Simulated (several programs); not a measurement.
**BAs (wurtzite) from semi-empirical methods to plane-wave DFT**

BAs (wurtzite), relaxed with r2SCAN in the unnamed code, was computed with several methods. The symmetry is P6_3mc (No. 186, hexagonal); a = 3.365 Å, c = 5.575 Å in the conventional setting, 13.67 Å³ an atom. B is surrounded by 4 As at 2.07–2.09 Å; As is surrounded by 4 B at 2.07–2.09 Å. The structure was generated, not taken from experiment, and needn't be the ground state; spin polarisation is off.

```
CELL_PARAMETERS angstrom
3.36545 0.00000 0.00000
-1.68273 2.91457 0.00000
0.00000 0.00000 5.57518
ATOMIC_POSITIONS crystal
B 0.33333 0.66667 0.00043
B 0.66667 0.33333 0.50043
As 0.33333 0.66667 0.37457
As 0.66667 0.33333 0.87457
```

Gaps and times are for a single point on this cell; volume and bulk modulus come from each method's own relaxation or energy curve at fixed shape, which is too stiff where a cell has free coordinates or axes. Times are rough, from shared hosts (AMD EPYC 9R14; Arm Neoverse V2; Intel Xeon Platinum 8375C CPU @ 2.90GHz), and each method has its own mesh and cell size. A double dagger marks a value from a curve with shape and coordinates held. PM6 (MOPAC), PM7 (MOPAC), GFN1-xTB (tblite), GFN2-xTB (tblite) treat a cluster of cells at its zone centre, which samples few k points: where these miss a band edge, the gap comes out too large for that reason alone. Gaps from k meshes are read at a limited set of points (mesh, symmetry points, PBE's band edges), so each method's own least gap may be somewhat smaller. xTB and the PM methods were fitted mostly to molecules, and can miss a solid's gap by electronvolts. Minimal bases can be far off for gaps. Times of the plane-wave ladder aren't listed, since it ran on unlike processors and cards. GLLB-SC's gap includes the derivative discontinuity. G0W0 is at finite bands, cutoff and mesh. d marks a direct gap, i an indirect one (no mark: not told apart), a dash a value that wasn't computed or didn't pass its checks.

```csv
method,kind,gap (eV),own volume (Å³/atom),bulk modulus (GPa),atoms computed,processor time
PBEsol,semilocal,–,13.53,–,4,–
light PBE (260 eV and a coarse mesh),light plane-wave,1.17 i,–,–,4,1.4 s
GFN1-xTB (tblite),tight binding,2.21,13.24‡,154‡,cluster,–
PBE/SZV (CP2K),small basis,3.68 i,14.58‡,124‡,4,–
LDA,semilocal,1.08 i,13.23,–,4,–
GFN2-xTB (tblite),tight binding,1.11,14.74‡,107‡,cluster,–
PBE,semilocal,1.14 i,13.89,132‡,4,–
PM7 (MOPAC),semi-empirical,7.14,13.11‡,248‡,cluster,–
PBE/single zeta (GPAW),small basis,2.50 i,–,–,4,–
PBE/DZVP (CP2K),small basis,1.18 i,14.01‡,128‡,4,–
GLLB-SC (GPAW),model potential,1.64,–,–,4,–
r2SCAN,semilocal,1.33 i,13.67,141‡,4,–
PM6 (MOPAC),semi-empirical,3.46,–,–,cluster,–
PBE+SOC,semilocal,1.07 i,–,–,4,–
G0W0@PBE0 (180 eV screening cutoff),many-body,2.16,–,–,4,–
G0W0@HSE06 (180 eV screening cutoff),many-body,2.02,–,–,4,–
LC-ωPBE,hybrid,6.24 i,–,–,4,–
G0W0@r2SCAN (260 eV screening cutoff),many-body,1.92,–,–,4,–
HSE06,hybrid,1.78 i,13.57,–,4,–
PBE0,hybrid,2.47 i,–,–,4,–
r2SCAN0,hybrid,2.56 i,–,–,4,–
DDH-PBE0,hybrid,1.68 i,–,–,4,–
G0W0@LDA (140 eV screening cutoff),many-body,1.71,–,–,4,–
HSE06+SOC,hybrid,1.71 i,–,–,4,–
G0W0@PBE (220 eV screening cutoff),many-body,1.78,–,–,4,–
```

Against HSE06 (1.78 eV) and with closed or daggered gaps left aside, the nearest gap at the points sampled is that of G0W0@PBE (220 eV screening cutoff) (0.00 eV) and the farthest that of PM7 (MOPAC) (+5.36 eV). HSE06 is only a yardstick of convenience, and nearness to it can be luck.

Volumes against r2SCAN's: PBEsol -1.0 %, LDA -3.2 %, PBE +1.6 %, HSE06 -0.7 %.

Only the rows marked +SOC include spin-orbit coupling.
